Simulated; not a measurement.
# K3Sb: a single-point run

Wanted: a converged single-point run for K3Sb, and a check of what comes out. The structure is shown as the input types it. The cell is built on a prototype (BiF3 type) and needn't be the phase found in nature.

Program: an electronic-structure code. Level of theory: density functional or hybrid calculation with the settings of its input, plane waves (as first typed). These are calculated values, not measurements.

2 further runs of the same task are left out: 2 that didn't finish.

### Step 1. The system as given

Symmetry: Fm-3m, No. 225, cubic system. Conventional cell: a = 8.449 Å, b = 8.449 Å, c = 8.449 Å, α = 90.00°, β = 90.00°, γ = 90.00°. Around K (site symmetry -43m) lie 4 K at 3.66 Å and 4 Sb at 3.66 Å. K (site symmetry m-3m) has 8 K at 3.66 Å as nearest neighbours. Sb (site symmetry m-3m) is surrounded by 8 K at 3.66 Å.

Structure file:

```xyz
4
Lattice="0.0000 4.2247 4.2247 4.2247 0.0000 4.2247 4.2247 4.2247 0.0000" Properties=species:S:1:pos:R:3 pbc="T T T"
K     2.1124    2.1124    2.1124
K     6.3371    6.3371    6.3371
K     4.2247    4.2247    4.2247
Sb    0.0000    0.0000    0.0000
```

### Step 2. Running it

Contents of input.yaml:

```yaml
crystal:
  lattice:
    - [0.0, 4.2247251344, 4.2247251344]
    - [4.2247251344, 0.0, 4.2247251344]
    - [4.2247251344, 4.2247251344, 0.0]
  atoms:
    - { symbol: K, position: [0.25, 0.25, 0.25] }
    - { symbol: K, position: [0.75, 0.75, 0.75] }
    - { symbol: K, position: [0.5, 0.5, 0.5] }
    - { symbol: Sb, position: [0.0, 0.0, 0.0] }
kpoints:
  mp_grid: { grid: [4, 4, 4] }
hamiltonian:
  xc: pbe
scf:
  occupations: { method: fixed }
  n_extra_bands: 5
  max_iter: 59
output:
  forces: true
  stress: true
  eigenvalues: true
basis:
  ecutwfc: 80
```

The run is started by

```console
dft run input.yaml --threads 4 --pin off --max-ram 3686MiB --backend cpu --events-out ev --progress --plain --runs-dir out
```

What happens when this is run?

This run ends as converged, with warnings (band overlap at count, cutoff below recommended, metallic iterate). It gives a pressure of -35 GPa, which is large.

Look at the input: basis.ecutwfc is 80. The cutoff lies far under what these potentials need. The potentials' recommended cutoff is 420 eV.

To check: delete basis.ecutwfc (the default then holds).

Time and hardware: of two timed runs behind this (inputs of 4 atoms), the shorter needed 0.35 s of wall time and the longer 0.93 s, on 4 threads (processor not recorded). For example: PBE single point, 0.93 s. The program was a development build.
